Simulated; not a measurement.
Computed with DFT PBE, scalar-relativistic, plane waves, PAW, and for the lanthanide a 4f-in-core norm-conserving potential. All cells share a 690 eV cutoff and Γ-centred k meshes spaced at most about 0.3 Å⁻¹ (about 0.25 or finer for metals, 2π included). No spin polarisation.

These are static total energies at zero pressure.

Compare these two cells of Tm₂MgC₂, each relaxed at this level.

1. Space group P-3m1 (No. 164), trigonal, a = 4.161 Å, c = 5.217 Å. Tm has 3 C at 2.42 Å, 2 C at 2.57–2.65 Å and 3 Mg at 2.82 Å; Mg has 6 C at 2.67 Å and 6 Tm at 2.82 Å; C has 3 Tm at 2.42 Å, 2 Tm at 2.57–2.65 Å and 3 Mg at 2.67 Å.

2. Space group I4/mmm (No. 139), tetragonal, a = 3.526 Å, c = 13.746 Å. Tm has 5 C at 2.42–2.50 Å, 4 Mg at 3.38 Å and 8 Tm at 3.40–3.53 Å; around Mg lie 2 C at 2.17 Å and 8 Tm at 3.38 Å; around C lie 1 Mg at 2.17 Å and 5 Tm at 2.42–2.50 Å.

Question: Which would you expect to be lower, and how large is the difference?

Answer: Cell 2 is lower, by 133 meV/atom. Cell 1 has space group P-3m1 (No. 164), 15.6 Å³/atom and no gap on its mesh; cell 2 has space group I4/mmm (No. 139), 17.1 Å³/atom and no gap. Counting C atoms around Mg and Tm (those within 1.25 times the shortest such distance or 1.15 times the sum of covalent radii, 1.27 where that leaves under three; the shortest distance is added where it exceeds 1.18 times the sum of covalent radii), cell 1 has Tm 5, Mg 6 from 2.7 Å and cell 2 has Tm 5, Mg 2. The lower one is the more open, so pressure narrows the difference. Both come from invented guesses.

Cells relaxed within their symmetry can be saddle points.

The lanthanide is trivalent by construction, without f bands, f moments or other valences.
